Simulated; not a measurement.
## Mg₃GeN under compression: one row to predict

The cell was found from a structure generator's guess, not taken from experiment.

Method: DFT PBE, scalar-relativistic, plane waves, PAW. Cutoff 420 eV, Γ-centred 10×10×10 mesh (5-atom cell), Gaussian smearing of 0.10 eV, no spin polarisation.

```cif
data_structure
_symmetry_space_group_name_H-M 'Pm-3m'
_symmetry_Int_Tables_number 221
_cell_length_a 4.2764
_cell_length_b 4.2764
_cell_length_c 4.2764
_cell_angle_alpha 90.000
_cell_angle_beta 90.000
_cell_angle_gamma 90.000
_cell_volume 78.21
loop_
_atom_site_label
_atom_site_type_symbol
_atom_site_symmetry_multiplicity
_atom_site_Wyckoff_symbol
_atom_site_fract_x
_atom_site_fract_y
_atom_site_fract_z
_atom_site_occupancy
Mg1 Mg 3 d 0.50000 0.00000 0.00000 1
Ge1 Ge 1 b 0.50000 0.50000 0.50000 1
N1 N 1 a 0.00000 0.00000 0.00000 1
```

The cell was set to several volumes, with shape and atoms relaxed at each where symmetry leaves them free. Pressure is positive in compression, and energies count from the lowest row. No row has a gap on its mesh.

| row | V (Å³/atom) | P (GPa) | ΔE (meV/atom) |
| --- | --- | --- | --- |
| 1 | 13.764 | 13.02 | 68.3 |
| 2 | 14.234 | 8.97 | 36.3 |
| 3 | 14.703 | ? | ? |
| 4 | 15.172 | 2.55 | 3.6 |
| 5 | 15.641 | 0.01 | 0.0 |
| 6 | 16.110 | -2.17 | 3.3 |
| 7 | 16.580 | -4.04 | 12.5 |
| 8 | 17.205 | -6.13 | 32.5 |

Q: Find B = −V·ΔP/ΔV from rows 4 and 6 and from rows 1 and 2, and from the two its slope B′ and its value B0 at zero pressure.

A: Rows 4 and 6 give −(15.172 + 16.110)/2 × (-2.17 − (2.55))/(16.110 − 15.172) = 78.7 GPa at a mean pressure of 0.19 GPa. Rows 1 and 2 give −(13.764 + 14.234)/2 × (8.97 − (13.02))/(14.234 − 13.764) = 120.6 GPa at a mean pressure of 11.00 GPa. So B′ = (120.6 − 78.7)/(11.00 − (0.19)) = 3.88 and B0 = 78.7 − 3.88 × (0.19) = 78.0 GPa. A third-order Birch–Murnaghan fit to all the energies gives B0 = 78.4 GPa and B′ = 4.1.

Q: Estimate the pressure and energy of row 3.

A: From row 5, V0 = 15.641 × (1 + (0.01)/78.0) = 15.643 Å³/atom. Murnaghan's form P = (B0/B′)·[(V0/V)^B′ − 1] gives (78.0/3.88) × [(15.643/14.703)^3.88 − 1] = 5.46 GPa; the computed pressure is 5.51 GPa, so the estimate is off by -0.05 GPa. The work of compression from row 4, with the mean of the two pressures, gives ΔE = 3.6 + (5.46 + 2.55)/2 × (15.172 − 14.703)/160.2 × 1000 = 15.3 meV/atom (1 eV/Å³ = 160.2 GPa); the computed value is 15.3 meV/atom.

The cell is a metal run without spin; a magnetic state may lie lower. All volumes keep the k mesh of the relaxed cell. A later test with randomly moved atoms came back to the same energy, though modes that don't fit the test's cell weren't probed.

Wall-clock times with 5 atoms in the input, where recorded: PBE single point (7 runs), 5.9 to 8.5 s each; PBE cell relaxation, 16 s. They ran on one thread of Intel Xeon Platinum 8259CL (Skylake/Cascade Lake). Launch command: `dft run input.yaml --threads 1 --pin off --max-ram 3072MiB --backend cpu --events-out ev --progress --plain --runs-dir out`. Each time covers all that its run computed. The hosts were shared, and the program was a development build.
